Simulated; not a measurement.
**CaIn: how the settings move a relaxation**

Aim: see which settings change the result for CaIn, by how much, and at what cost.

Method: reference: DFT, PBE, PAW with the program's default frozen-core files, scalar-relativistic.

1 further run of the same task is left out (it didn't finish).

### Step 1. Starting point

It takes space group Pm-3m (No. 221, cubic). The conventional cell has a = 3.843 Å, b = 3.843 Å, c = 3.843 Å, α = 90.00°, β = 90.00°, γ = 90.00°. Around Ca (site symmetry m-3m) lie 8 In at 3.33 Å. In (site symmetry m-3m) is surrounded by 8 Ca at 3.33 Å.

Structure file:

```cif
data_structure
_symmetry_space_group_name_H-M 'Pm-3m'
_symmetry_Int_Tables_number 221
_cell_length_a 3.8434
_cell_length_b 3.8434
_cell_length_c 3.8434
_cell_angle_alpha 90.000
_cell_angle_beta 90.000
_cell_angle_gamma 90.000
_cell_volume 56.77
loop_
_atom_site_label
_atom_site_type_symbol
_atom_site_symmetry_multiplicity
_atom_site_Wyckoff_symbol
_atom_site_fract_x
_atom_site_fract_y
_atom_site_fract_z
_atom_site_occupancy
Ca1 Ca 1 a 0.00000 0.00000 0.00000 1
In1 In 1 b 0.50000 0.50000 0.50000 1
```

### Step 2. The reference run

input.yaml reads:

```yaml
crystal:
  lattice:
    - [3.84336532, 0.0, 0.0]
    - [0.0, 3.84336532, 0.0]
    - [0.0, 0.0, 3.84336532]
  atoms:
    - { symbol: Ca, position: [0.0, 0.0, 0.0] }
    - { symbol: In, position: [0.5, 0.5, 0.5] }
kpoints:
  mp_grid: { grid: [11, 11, 11] }
scf:
  occupations: { method: fermi_dirac, width: 0.05 }
hamiltonian:
  xc: pbe
  pseudopotentials: { kind: paw }
output:
  forces: true
  stress: true
relax:
  f_tol: 0.005
  max_steps: 50
  cell: {}
```

Run with:

```
dft run input.yaml --threads 1 --pin off --max-ram 2048MiB --backend cpu --events-out ev --progress --plain --runs-dir out
```

### Step 3. Variant: xc r2scan, ecutwfc 800 eV

input.yaml, as its differences from that of step 2:

```diff
@@ -13,3 +13,3 @@
 hamiltonian:
-  xc: pbe
+  xc: r2scan
   pseudopotentials: { kind: paw }
@@ -18,2 +18,6 @@
   stress: true
+  write_density: true
+  write_potential: true
+  elf: true
+  volumetric_format: npy
 relax:
@@ -22 +26,3 @@
   cell: {}
+basis:
+  ecutwfc: "800 eV"
```

Q: Predict the outcome of this session. Wanted: for each run, ending; energy change; pressure; gap; force.

As calculated:

```
                         run     ending   energy change  pressure (GPa)  gap (eV)  force (eV/Å)  cycles   time
                   reference  converged               -             0.0      0.00          0.00      19  9.3 s
1: xc r2scan, ecutwfc 800 eV  converged  not comparable             0.0      0.00          0.00      17   39 s
```

Times don't compare one to one where runs were asked for different outputs or read a saved state (see the inputs); cycles may leave out searches for a lower state.

**Reading.** After a change of functional the difference of the totals has no physical meaning; the final volume goes from 57.66 to 56.54 Å³. The cutoff changed too.

Time and hardware: of two timed runs behind this (inputs of 2 atoms), the shorter took 9.3 s of wall time and the longer 39 s, on one thread of Arm Neoverse V2. The hosts were shared, so the times are rough. The program was a development build.
